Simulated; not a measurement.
All numbers below come from an electronic-structure code, DFT PBE, scalar-relativistic, plane waves, PAW. All cells share a 420 eV cutoff and Γ-centred k meshes spaced at most about 0.3 Å⁻¹ (about 0.25 or finer for metals, 2π included). No spin polarisation.

Each guess is relaxed in cell and atoms at zero pressure, on a coarse mesh first where it starts far from rest and then on a converged one. The steps can't lower the symmetry of the start, but it can rise. Energies are static (0 K, no zero-point motion).

Two unrelaxed guesses for Al2B2N:

Guess 1.

```
Al B N
1.0
    -1.62047    1.62047    5.38636
     1.62047   -1.62047    5.38636
     1.62047    1.62047   -5.38636
Al B N
2 2 1
Direct
  0.65240 0.65240 0.00000
  0.34760 0.34760 0.00000
  0.14247 0.14247 0.00000
  0.85753 0.85753 0.00000
  0.00000 0.00000 0.00000
```

Guess 2.

```
Al B N
1.0
     3.47566    0.00000    0.00000
    -1.73783    3.01001    0.00000
     0.00000    0.00000    5.64732
Al B N
2 2 1
Direct
  0.00000 0.00000 0.99478
  0.66667 0.33333 0.63044
  0.66667 0.33333 0.23830
  0.33333 0.66667 0.76860
  0.33333 0.66667 0.36788
```

Question: Where do they end, and which end is lower?

Answer: Guess 2 ends lower, by 165 meV/atom. Guess 1: I4/mmm at 11.3 Å³/atom → I4/mmm at 11.7 Å³/atom; Guess 2: P3m1 at 11.8 Å³/atom → P3m1 at 14.4 Å³/atom. Counting B or N atoms around Al (for each partner element, those within 1.25 times its shortest distance or 1.15 times the sum of covalent radii, where it is the nearest in units of that sum or under 1.3), the end of guess 1 has Al 5 and the end of guess 2 has Al 3. End of guess 1. Conventional cell: a = 3.225 Å, c = 11.224 Å. Around Al lie 1 B at 2.22 Å and 4 B at 2.37 Å; B is surrounded by 1 N at 1.37 Å, 1 Al at 2.22 Å and 4 Al at 2.37 Å; around N lie 2 B at 1.37 Å. End of guess 2. Conventional cell: a = 2.581 Å, c = 12.440 Å. Al on its first site is surrounded by 3 B at 2.35 Å and 6 Al at 2.58 Å; B on its first site has 3 N at 1.49 Å; N has 3 B at 1.49 Å; 2 more sites not described.

Ends held by symmetry can be saddle points. Neither end is the lowest form computed: that has space group P-3m1 (No. 164) and lies 0.37 eV/atom below the better end. No dispersion correction is applied, so the spacing and binding between layers, chains or molecules are poorly described (P3m1), and this can change margins and order among such cells. Some types were kept out of the candidates beforehand, so the set may lack a known form.
